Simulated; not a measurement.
Calculated with an electronic-structure code: Rb2TeBr6, settings compared

input.yaml:

```yaml
crystal:
  lattice:
    - [0.0, 5.500802, 5.500802]
    - [5.500802, 0.0, 5.500802]
    - [5.500802, 5.500802, 0.0]
  atoms:
    - { symbol: Br, position: [0.7514, 0.2486, 0.2486] }
    - { symbol: Br, position: [0.2486, 0.7514, 0.2486] }
    - { symbol: Br, position: [0.2486, 0.7514, 0.7514] }
    - { symbol: Br, position: [0.7514, 0.2486, 0.7514] }
    - { symbol: Br, position: [0.2486, 0.2486, 0.7514] }
    - { symbol: Br, position: [0.7514, 0.7514, 0.2486] }
    - { symbol: Te, position: [0.0, 0.0, 0.0] }
    - { symbol: Rb, position: [0.25, 0.25, 0.25] }
    - { symbol: Rb, position: [0.75, 0.75, 0.75] }
  symmetry: { tolerance: 0.0003 }
kpoints:
  mp_grid: { grid: [3, 3, 3], shift: [0, 0, 0] }
magnetization:
  spin_polarized: false
scf:
  occupations: { method: fermi_dirac, width: 0.0197 }
hamiltonian:
  pseudopotentials: { kind: paw }
  xc: pbesol
basis:
  ecutwfc: 420
output:
  forces: true
  stress: true
  eigenvalues: true
```

The command:

```bash
dft run input.yaml --threads 1 --pin off --max-ram 2560MiB --backend cpu --events-out ev --progress --plain --runs-dir out
```

Origin of the cell: a known structure type with other elements, at an estimated volume, so it need not be a known compound.

Output of this run (shortened):

```
SCF iter   1: F=—  HF=-29763.687743 eV  Δρ=1.59e-3  dr2=1.24e-2
SCF iter   2: F=—  HF=-29763.687869 eV  Δρ=9.02e-4  dr2=3.51e-3  defer=16
SCF iter   3: F=—  HF=-29763.688129 eV  Δρ=2.66e-4  dr2=4.92e-4  defer=5
SCF iter   4: F=—  HF=-29763.688004 eV  Δρ=9.36e-5  dr2=4.42e-5  defer=5
SCF iter   5: F=—  HF=-29763.687963 eV  Δρ=2.95e-5  dr2=1.14e-5  defer=5
SCF iter   6: F=—  HF=-29763.687964 eV  Δρ=7.59e-6  dr2=3.43e-7  defer=5
SCF iter   7: F=-29763.687964 eV  HF=-29763.687964 eV  Δρ=2.04e-6  dr2=2.65e-8
SCF 1 converged in 7 iterations: F = -29763.687964 eV  dr2 = 2.65e-8
SCF converged after 7 iterations
Free energy (F): -29763.687964 eV
Harris-Foulkes:  -29763.687964 eV  (|F-HF|=1.50e-8)
Internal energy: -29763.687964 eV  (E = F + TS)
E sigma→0 (E₀):  -29763.687964 eV
Fermi energy:    3.258076 eV
--- Per-component energies (eV) ---
  E_band       = -664.735612
  E_kinetic    = 1361.040893
  E_local      = -4719.665148  (includes V_loc(G=0)·N_el)
  E_nonlocal   = 463.139700
  E_hartree    = 1875.456417
  E_xc         = -1948.162165
  E_vxc        = -995.783934  (∫ρ·V_xc dr)
  E_paw        = -22939.249291  (= ΣΔE_a)
  E_vpaw       = -524.382081  (= ΣTr[D̂ρ^β])
  E_aug_tail   = -0.000217  (compensation charges beyond the density's cutoff)
  E_ewald      = -3857.423933
  E_core_change = 1.175779  (= ΣΔE_core)
  E_smearing   = -0.000000  (= −TS)
  Σ components = -29763.687964   (vs F -29763.687964, Δ=0.00e0)
--- Forces (eV/Å), atoms counted from 1 ---
  atom   1  Br    -0.185685    -0.000000     0.000000
  atom   2  Br     0.000000    -0.185685    -0.000000
  atom   3  Br     0.185685    -0.000000     0.000000
  atom   4  Br    -0.000000     0.185685     0.000000
  atom   5  Br    -0.000000     0.000000    -0.185685
  atom   6  Br     0.000000     0.000000     0.185685
  atom   7  Te    -0.000000     0.000000    -0.000000
  atom   8  Rb    -0.000000     0.000000     0.000000
  atom   9  Rb     0.000000     0.000000     0.000000
  max |Σ_I F_I| component: 8.80e-17 eV/Å
--- Stress (GPa, compression-positive) ---
       -1.152856      -0.000000       0.000000
       -0.000000      -1.152856      -0.000000
       -0.000000       0.000000      -1.152856
  P = ⅓ Tr σ = -1.1529 GPa (-11.529 kbar)
```

The same input was run again with these changes:

1. `magnetization` { spin_polarized: false } → { spin_polarized: true } (starts: small); `basis.xc_grid` default → 2; typed moments: Br1 0.2, Br2 0.2, Br3 0.2, Br4 0.2, Br5 0.2, Br6 0.2, Te7 0.2, Rb8 0.2, Rb9 0.2
2. `accuracy` default → low; `scf.mixing.preconditioner` default → local_kerker
3. `scf.initial_density.chi_scale` default → 0.1; `basis.ecutwfc` 420 → "700 eV"
4. `crystal.lattice` scaled; `scf.max_iter` default → 75

```
 run        end  SCF iterations  P (GPa)  max force component (eV/Å)  moment (μB)  ΔE(σ→0) (meV/atom)
base  converged               7    -1.15                       0.186            –                   0
   1  converged              14    -1.15                       0.186         0.00                0.00
   2  converged               7    -1.15                       0.186            –                0.00
   3  converged               9    -1.15                       0.187            –               -0.89
   4  converged              27    -0.22                       0.151            –                   –
```

Energies are compared only where functional, datasets, charge and starting cell are the same.

Not properties of the system: run 4 (a lattice typed in bohr).

Caveats of the base run: no spin-orbit coupling, though heavy elements are present.

Run 1: a starting moment was lost.

Time of the base run: 5 s on 1 thread of Arm Neoverse V1 (shared host), peak memory 0.52 GiB, from the program's own first density.
